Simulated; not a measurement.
zincblende-structured PdSb

Level of theory: DFT, r²SCAN, scalar-relativistic, no spin polarisation; plane waves to 500 eV with PAW datasets, Γ-centred 10×10×10 mesh, 0.05 eV Gaussian smearing. The datasets are the program's generated set soft_2.

```cif
data_structure
_symmetry_space_group_name_H-M 'P 1'
_symmetry_Int_Tables_number 1
_cell_length_a 4.2113
_cell_length_b 4.2113
_cell_length_c 4.2113
_cell_angle_alpha 60.000
_cell_angle_beta 60.000
_cell_angle_gamma 60.000
_cell_volume 52.81
loop_
_atom_site_label
_atom_site_type_symbol
_atom_site_fract_x
_atom_site_fract_y
_atom_site_fract_z
_atom_site_occupancy
Pd1 Pd 0.00000 0.00000 0.00000 1
Sb1 Sb 0.25000 0.25000 0.25000 1
```

This is a trial structure; measured cells of the compound in the Crystallography Open Database are in space group P63/mmc.

The cell above was scaled in volume, its shape and atoms being fixed by the lattice's symmetry. Energies are counted from the cell above.

```
V (Å³/atom)  ΔE (meV/atom)  P from the stress (GPa)
     25.350          11.60                     3.65
     25.878           2.80                     1.72
     26.406           0.00                     0.01
     26.934           2.52                    -1.51
     27.462           9.78                    -2.85
     28.255          28.30                    -4.57
```

Question: Do the energies and the pressures agree? Compare −ΔE/ΔV between neighbouring points (1 meV/Å³ = 0.1602 GPa) with the mean of their pressures.

Answer: 
| interval (Å³/atom) | −ΔE/ΔV (GPa) | mean P (GPa) |
| --- | --- | --- |
| 25.35 to 25.88 | 2.7 | 2.7 |
| 25.88 to 26.41 | 0.9 | 0.9 |
| 26.41 to 26.93 | -0.8 | -0.8 |
| 26.93 to 27.46 | -2.2 | -2.2 |
| 27.46 to 28.25 | -3.7 | -3.7 |
They differ by 0.03 GPa at most.

Question: What do the two routes give for V0, B0 and B0′?

Answer: A third-order Birch–Murnaghan fit of the energies: V0 = 26.41 Å³/atom, B0 = 81 GPa, B0′ = 5.1. A polynomial of P in ln V, with B = −dP/d ln V at P = 0: V0 = 26.41 Å³/atom, B0 = 81 GPa, B0′ = 5.0.

B0·V0 = 80.6 GPa × 26.41 Å³ = 13.29 eV/atom sets the scale: near the minimum ΔE ≈ ½ B0 V0 x², with x = V/V0 − 1, and a pressure of 0.8 GPa squeezes the volume by about 1 %. At the ends of the curve: x = −4.0 % predicts 10.7 meV/atom and the run gives 11.6; x = +7.0 % predicts 32.4 meV/atom and the run gives 28.3. Compression costs more and expansion less than the parabola says, since the crystal stiffens as it shrinks; B0′ measures that.

For elements this heavy, spin–orbit coupling would shift levels and gaps; it isn't included here. The cell is a metal with an odd number of electrons, and spin polarisation wasn't tried.

Cost: 6 of the runs behind this (r2SCAN single point; inputs of 2 atoms) took 4.8 to 33 s of wall time each (median 5.5 s), on 2 threads of Arm Neoverse V2. Launch command: `dft run input.yaml --threads 2 --pin off --max-ram 2662MiB --backend cpu --events-out ev --progress --plain --runs-dir out`. The hosts were shared with other jobs. The program was a development build.
